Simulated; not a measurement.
Consider a crystal of KGe5S10 in space group P-4m2 (No. 115), with K on 1b; Ge on 4j and 1a; S on 4i, 2g and 4j. Recipe of this trial structure of KGe5S10: 4-connected net, bridging atoms on its edges, bridges bent, guests in its cages (guest K).

The calculation used DFT PBE, scalar-relativistic, plane waves, PAW. Cutoff 420 eV, Γ-centred mesh, Gaussian smearing, no spin polarisation.

Formation energies are uncorrected and refer to the elements' standard structures at the same level.

Q: Predict the relaxed structure.

A:

Space group P-4m2 (No. 115). a = 9.121 Å, b = 9.121 Å, c = 8.720 Å, α = 90.00°, β = 90.00°, γ = 90.00°
| atom | site | symmetry | x | y | z |
| --- | --- | --- | --- | --- | --- |
| K | 1b | -4m2 | 0.5000 | 0.5000 | 0.0000 |
| Ge | 4j | .m. | 0.0000 | 0.2599 | 0.6185 |
| Ge | 1a | -4m2 | 0.0000 | 0.0000 | 0.0000 |
| S | 4i | ..2 | 0.2163 | 0.2163 | 0.5000 |
| S | 2g | 2mm. | 0.0000 | 0.5000 | 0.6979 |
| S | 4j | .m. | 0.0000 | 0.2188 | 0.8756 |

K is surrounded by 12 S at 5.27–5.34 Å and 8 S at 5.69 Å (long contacts); Ge on a site of symmetry m is surrounded by 4 S at 2.26–2.30 Å, 3 Ge at 3.94–4.08 Å, 1 Ge at 4.38 Å, 1 Ge at 4.74 Å, 3 S at 4.88–4.91 Å, 7 S at 5.26–5.39 Å, 2 S at 5.83 Å, 1 Ge at 5.89 Å and 2 K at 6.05 Å; Ge on a site of symmetry -4m2 has 4 S at 2.27 Å; S on a site of symmetry 2 has 2 Ge at 2.26 Å, 6 S at 3.68–3.95 Å, 2 Ge at 4.88 Å, 2 S at 5.17 Å, 4 Ge at 5.18–5.27 Å, 5 S at 5.51–5.79 Å and 2 K at 5.69 Å; 2 more sites not described. Another local minimum with the same sites may exist.

Q: Where does its energy lie, and is it a metal?

A: The formation energy is −0.22 eV/atom. The gap on the 4×4×6 mesh of the 16-atom cell is 0 eV (a metal). It lies below the elements, which doesn't yet make it stable against other compounds or structures.

The last run used Gaussian smearing of 0.10 eV. An odd number of electrons in the primitive cell allows no gap without spin; a larger cell or a magnetic state could open one. The reference form of S is held partly by dispersion forces, which this level lacks. A structure relaxed within its symmetry needn't be a true minimum.

Wall times with 16 atoms in the input, where recorded: PBE single point, 26 s; PBE cell relaxation (2 runs), 7.1 to 10 min each. They ran on one thread of Arm Neoverse V1. Launch command: `dft run input.yaml --threads 1 --pin off --max-ram 2560MiB --backend cpu --events-out ev --progress --plain --runs-dir out`. Each time covers all that its run computed. The hosts were shared with other jobs. The program was a development build.
